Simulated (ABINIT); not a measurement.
# CrN (Pm-3m) in ABINIT: reference runs, part 2 of 2

ABINIT 10.8.3 (patched build). Earlier steps stand in the parts before.

## Step 3: Single point, PBE, collinear spin, ferromagnetic start

run.py reads:

```python
import json, os
import numpy as np
from ase.units import GPa
from ase.calculators.abinit import Abinit, AbinitProfile
from ase.io import read

atoms = read('CrN.xyz')
atoms.set_initial_magnetic_moments([3.0, 0.0])

profile = AbinitProfile(command='abinit', pp_paths=[os.path.abspath('pseudos')])
params = dict(
    pps='pawxml', xc='PBE',
    ecut=707.496,
    pawecutdg=1306.1465,
    pawxcdev=0,
    kptopt=1,
    ngkpt=[10, 10, 10],
    nshiftk=1,
    shiftk=[0.0, 0.0, 0.0],
    ixc=11,
    nband=15,
    occopt=3,
    tsmear=0.05,
    nstep=100,
    tolvrs=1e-09,
    prtwf=0,
    prtden=0,
)

atoms.calc = Abinit(profile=profile, directory='run', **params)
energy = atoms.get_potential_energy()
forces = atoms.get_forces()
stress = atoms.get_stress()
print(f'energy {energy:.6f} eV')
print('forces (eV/A)')
print(np.round(forces, 5))
print('stress (GPa, Voigt, tension positive)', np.round(stress / GPa, 4))
json.dump(dict(energy=energy, forces=forces.tolist(), stress=stress.tolist(), cell=atoms.cell.tolist(), frac=atoms.get_scaled_positions(wrap=False).tolist()), open('results.json', 'w'))
```

CrN.xyz reads:

```xyz
2
Lattice="2.6064777300 0.0000000000 0.0000000000 0.0000000000 2.6064777300 0.0000000000 0.0000000000 0.0000000000 2.6064777300" Properties=species:S:1:pos:R:3 pbc="T T T"
Cr     0.0000000000      0.0000000000      0.0000000000
N      1.3032388650      1.3032388650      1.3032388650
```

Potentials or basis: JTH PAW PBE v2.0.

Started as:

```bash
> python run.py
```

The log of the run:

```text
energy -2651.183261 eV
forces (eV/A)
[[-0. -0. -0.]
 [-0. -0. -0.]]
stress (GPa, Voigt, tension positive) [26.762 26.762 26.762  0.     0.     0.   ]
```

abinit.in:

```text
spinat
0.00000000000000 0.00000000000000 3.00000000000000
0.00000000000000 0.00000000000000 0.00000000000000
ecut 707.496 eV
ixc 11
kptopt 1
natom 2
nband 15
ngkpt
10 10 10
nshiftk 1
nsppol 2
nstep 100
occopt 3
pawecutdg 1306.1465 eV
pawxcdev 0
prtden 0
prtwf 0
shiftk
0.0 0.0 0.0
tolvrs 1e-09
tsmear 0.05 eV
#Definition of the unit cell
acell
1.00000000000000 1.00000000000000 1.00000000000000 Angstrom
rprim
2.60647773000000 0.00000000000000 0.00000000000000
0.00000000000000 2.60647773000000 0.00000000000000
0.00000000000000 0.00000000000000 2.60647773000000
chkprim 0 # Allow non-primitive cells
#Definition of the atom types
ntypat 2
znucl 7 24
#Enumerate different atomic species
typat
 2 1
pseudos "./pseudos/N.GGA_PBE-JTH.xml,
./pseudos/Cr.GGA_PBE-JTH.xml"
#Definition of the atoms
xcart
0.00000000000000 0.00000000000000 0.00000000000000
2.46276453139657 2.46276453139657 2.46276453139657
chkexit 1 # abinit.exit file in the running directory terminates after the current SCF
```

abinit.abo:

```text
.Version 10.8.3 of ABINIT
 Symmetries : space group Pm -3 m (#221); Bravais cP (primitive cubic)
================================================================================
 Values of the parameters that define the memory need of the present run
     intxc =       0    ionmov =       0      iscf =      17    lmnmax =      18
     lnmax =       6     mgfft =      24  mpssoang =       3    mqgrid =    3001
     natom =       2  nloc_mem =       2    nspden =       2   nspinor =       1
    nsppol =       2      nsym =      48    n1xccc =       1    ntypat =       2
    occopt =       3   xclevel =       2
       mpw =         772          nfft =       13824          nkpt =          56
 PAW method is used; the additional fine FFT grid is defined by:
   mgfftf=        32    nfftf =     32768
================================================================================
================================================================================

--------------------------------------------------------------------------------
------------- Echo of variables that govern the present computation ------------
--------------------------------------------------------------------------------
 -outvars: echo values of preprocessed input variables --------
            acell      1.8897261259E+00  1.8897261259E+00  1.8897261259E+00 Bohr
              amu      1.40067400E+01  5.19961000E+01
          chkexit           1
          chkprim           0
             ecut      2.59999984E+01 Hartree
                       outvar_i_n : Printing only first  50 k-points.
              ixc          11
                       outvar_i_n : Printing only first  50 k-points.
         kptrlatt       10    0    0      0   10    0      0    0   10
          kptrlen      4.92552906E+01
            natom           2
            nband          15
            ngfft          24      24      24
          ngfftdg          32      32      32
             nkpt          56
           nspden           2
           nsppol           2
            nstep         100
             nsym          48
           ntypat           2
                       prtocc : prtvol=0, do not print more k-points.
                       1.000000  1.000000  1.000000  1.000000  1.000000  1.000000
                       1.000000  1.000000  1.000000  1.000000  0.000000  0.000000
                       0.000000  0.000000  0.000000
                       1.000000  1.000000  1.000000  1.000000  1.000000  1.000000
                       1.000000  1.000000  1.000000  1.000000  0.000000  0.000000
                       0.000000  0.000000  0.000000
                       1.000000  1.000000  1.000000  1.000000  1.000000  1.000000
                       1.000000  1.000000  1.000000  1.000000  0.000000  0.000000
                       0.000000  0.000000  0.000000
                       1.000000  1.000000  1.000000  1.000000  1.000000  1.000000
                       1.000000  1.000000  1.000000  1.000000  0.000000  0.000000
                       0.000000  0.000000  0.000000
                       1.000000  1.000000  1.000000  1.000000  1.000000  1.000000
                       1.000000  1.000000  1.000000  1.000000  0.000000  0.000000
                       0.000000  0.000000  0.000000
                       1.000000  1.000000  1.000000  1.000000  1.000000  1.000000
[... 321 lines left out ...]
 Magnetization (Bohr magneton)=  1.07902722E+00
 Total spin up =  1.00395136E+01   Total spin down =  8.96048639E+00
 Eigenvalues (hartree) for nkpt=  56  k points, SPIN UP:
 kpt#   1, nband= 15, wtk=  0.00100, kpt=  0.0000  0.0000  0.0000 (reduced coord)
  -2.28619   -1.22428   -1.22428   -1.22428   -0.23964    0.26894    0.26894    0.35677
   0.35677    0.35677    0.39853    0.39853    0.39853    0.59205    0.97868
      occupation numbers for kpt#   1
   1.00000    1.00000    1.00000    1.00000    1.00000    1.00000    1.00000    1.00000
   1.00000    1.00000    0.02585    0.02585    0.02585    0.00000    0.00000
 prteigrs : prtvol=0 or 1, do not print more k-points.

 Eigenvalues (hartree) for nkpt=  56  k points, SPIN DOWN:
 kpt#   1, nband= 15, wtk=  0.00100, kpt=  0.0000  0.0000  0.0000 (reduced coord)
  -2.23698   -1.17557   -1.17557   -1.17557   -0.24589    0.29653    0.29653    0.34591
   0.34591    0.34591    0.45330    0.45330    0.45330    0.60005    0.98793
      occupation numbers for kpt#   1
   1.00000    1.00000    1.00000    1.00000    1.00000    1.00000    1.00000    1.00000
   1.00000    1.00000    0.00000    0.00000    0.00000    0.00000    0.00000
 prteigrs : prtvol=0 or 1, do not print more k-points.

--- !EnergyTerms
iteration_state     : {dtset: 1, }
comment             : Components of total free energy in Hartree
kinetic             :  2.06218799083748E+01
hartree             :  1.77833057144326E+01
xc                  : -7.23265187499060E+00
Ewald energy        : -7.50491743441452E+01
psp_core            :  4.78692880488773E+00
local_psp           : -5.42068464625232E+01
PAW spherical_terms : -4.13215919812405E+00
internal            : -9.74287174520880E+01
'-kT*entropy'       : -4.70363806731281E-04
total_energy        : -9.74291878158947E+01
total_energy_eV     : -2.65118326129054E+03
...

--- !EnergyTermsDC
iteration_state     : {dtset: 1, }
comment             : '"Double-counting" decomposition of free energy'
band_energy         : -9.64637476260043E+00
Ewald energy        : -7.50491743441452E+01
psp_core            :  4.78692880488773E+00
xc_dc               : -1.59288118309899E+01
PAW spherical_terms : -1.59128092798787E+00
internal            : -9.74287130608357E+01
'-kT*entropy'       : -4.70363806731281E-04
total_energy_dc     : -9.74291834246424E+01
total_energy_dc_eV  : -2.65118314179847E+03
...

--- !EnergyTermsWithPAWCore
iteration_state     : {dtset: 1, }
comment             : 'Components of total free energy, including PAW core contributions'
Total energy        : -1.10561726230265E+03
Total energy DC     : -1.10561725791140E+03
Total energy (eV)   : -3.00853783647416E+04
Total energy DC (eV): -3.00853782452496E+04
...

 Cartesian components of stress tensor (hartree/bohr^3)
  sigma(1 1)=  9.09620807E-04  sigma(3 2)=  0.00000000E+00
  sigma(2 2)=  9.09620807E-04  sigma(3 1)=  0.00000000E+00
  sigma(3 3)=  9.09620807E-04  sigma(2 1)=  0.00000000E+00

-Cartesian components of stress tensor (GPa)         [Pressure= -2.6762E+01 GPa]
- sigma(1 1)=  2.67619681E+01  sigma(3 2)=  0.00000000E+00
- sigma(2 2)=  2.67619681E+01  sigma(3 1)=  0.00000000E+00
- sigma(3 3)=  2.67619681E+01  sigma(2 1)=  0.00000000E+00

== END DATASET(S) ==============================================================
================================================================================

 -outvars: echo values of variables after computation  --------
            acell      1.8897261259E+00  1.8897261259E+00  1.8897261259E+00 Bohr
           etotal     -9.7429183425E+01
            fcart     -0.0000000000E+00 -0.0000000000E+00 -0.0000000000E+00
                      -0.0000000000E+00 -0.0000000000E+00 -0.0000000000E+00
            rprim      2.6064777300E+00  0.0000000000E+00  0.0000000000E+00
                       0.0000000000E+00  2.6064777300E+00  0.0000000000E+00
                       0.0000000000E+00  0.0000000000E+00  2.6064777300E+00
           strten      9.0962080673E-04  9.0962080673E-04  9.0962080673E-04
                       0.0000000000E+00  0.0000000000E+00  0.0000000000E+00
           xangst      0.0000000000E+00  0.0000000000E+00  0.0000000000E+00
                       1.3032388650E+00  1.3032388650E+00  1.3032388650E+00
             xred      0.0000000000E+00  0.0000000000E+00  0.0000000000E+00
                       5.0000000000E-01  5.0000000000E-01  5.0000000000E-01
 Calculation completed.
```

Wall time 69 s (1 thread of Arm Neoverse V1, shared host); peak memory 0.14 GiB.

What came out:

| Property | Result |
| --- | --- |
| Free energy | -2651.1831 eV |
| Pressure | -26.8 GPa |
| Band gap on the k mesh | none (metal or under the smearing width) |
| Net moment | 1.08 μB per cell |
| Site moments | Cr +1.20; N -0.13 μB |
| Valence electrons inside the program's atomic spheres | Cr 12.08; N 2.48 |

Levels at points of the mesh, in eV from the Fermi level:
Spin up:
```
           k point  band 7  band 8  band 9  band 10  band 11  band 12  band 13  band 14
(0.00, 0.00, 0.00)   -3.35   -0.95   -0.95    -0.95     0.18     0.18     0.18     5.45
(0.50, 0.00, 0.00)   -3.23   -3.23   -2.70     0.34     1.26     3.02     3.02     9.49
(0.50, 0.50, 0.00)   -5.32   -2.58   -0.90    -0.90    -0.11     0.24     1.38     8.19
(0.50, 0.50, 0.50)   -7.06   -7.06    1.45     1.45     3.23     3.23     3.23     7.73
```
Spin down:
```csv
k point,band 5,band 6,band 7,band 8,band 9,band 10,band 11,band 12,band 13,band 14
"(0.00, 0.00, 0.00)",-17.35,-2.59,-2.59,-1.25,-1.25,-1.25,1.67,1.67,1.67,5.66
"(0.50, 0.00, 0.00)",-15.10,-8.24,-2.77,-2.77,-1.89,1.84,2.03,3.65,3.65,9.72
"(0.50, 0.50, 0.00)",-14.46,-5.45,-5.45,-1.83,-0.14,0.49,0.49,1.08,2.34,8.84
"(0.50, 0.50, 0.50)",-12.51,-6.79,-6.79,-6.79,2.42,2.42,4.09,4.09,4.09,8.15
```

Caveat: so large a pressure means that the cell lies far from this level's equilibrium, or that cutoff or potentials fall short; a cell with one magnetic atom can't hold antiferromagnetic order, which such compounds often take. With open d or f shells a metallic result of PBE can be an artefact of self-interaction; +U or a hybrid may open a gap.
